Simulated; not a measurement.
Level: PBE, collinear spin; 420 eV; 4×6×4 Γ-centred mesh; fermi-dirac occupations (width 0.0194 eV); the program, fixed geometry.

Computed maps in the lattice plane spanned by a (left to right, 5.17 Å, 16 points from zero) and c (bottom to top, 5.70 Å, 17 points from zero), 108° apart, at height 0.500 along b. The fields are smooth PAW ones with compensation charges, not the true ones near nuclei.

Valence density. Digits on a logarithmic scale: 0 up to 0.03 e/Å³, each further digit a factor of 1.6, 9 from 1.3 e/Å³ up:
```
1000149999533332
2101136985456654
3212223433579975
4333322225899986
5554322246999986
8875432247999976
9996432346898779
9997444445666699
9996666544444799
9977898643234699
8679999742234578
5689999642223455
4689998522223333
3579975334322212
2456654589631101
1233335999941000
1111149999941111
```

ELF. Ten even steps from '0' (0.01) to '9' (0.97):
```
0000016546202430
0000003551047763
1000000000588885
1000000004887885
1110000016852783
2311000026866860
6632000015777601
9952000002443117
9711344200000259
6106777510000236
2068668620000113
1387258610000011
1588788400000000
1588885000000000
0367740155300000
0034202645610000
0000006414600000
```

Problem. The cell is NaCoO2. Which atoms lie within 0.2 Å of this plane, and where (fractions of a and c)?

Solution. Co at (0.00, 0.50), Na at (0.50, 0.00), O at (0.73, 0.70), O at (0.27, 0.29). The whole cell:
```
CELL_PARAMETERS angstrom
0.00000 5.16958 0.00000
2.98466 0.00000 0.00000
0.00000 -1.72319 5.43617
ATOMIC_POSITIONS crystal
Co 0.00000 0.50000 0.50000
Co 0.50000 0.00000 0.50000
Na 0.00000 0.00000 0.00000
Na 0.50000 0.50000 0.00000
O 0.23500 0.00000 0.70500
O 0.73500 0.50000 0.70500
O 0.26500 0.50000 0.29500
O 0.76500 0.00000 0.29500
```

The state carries no moments; the state need not be the lowest.

Origin: a known structure type with other elements, at an estimated volume, so it need not be a known compound. Caveats: atoms or cell far from equilibrium.

Timing: the run behind this (8 atoms in its input) needed 76 s of wall time on one thread (processor not recorded). Launch command: `dft run input.yaml --threads 1 --pin off --max-ram 2560MiB --backend cpu --events-out ev --progress --plain --runs-dir out`. The program was a development build.
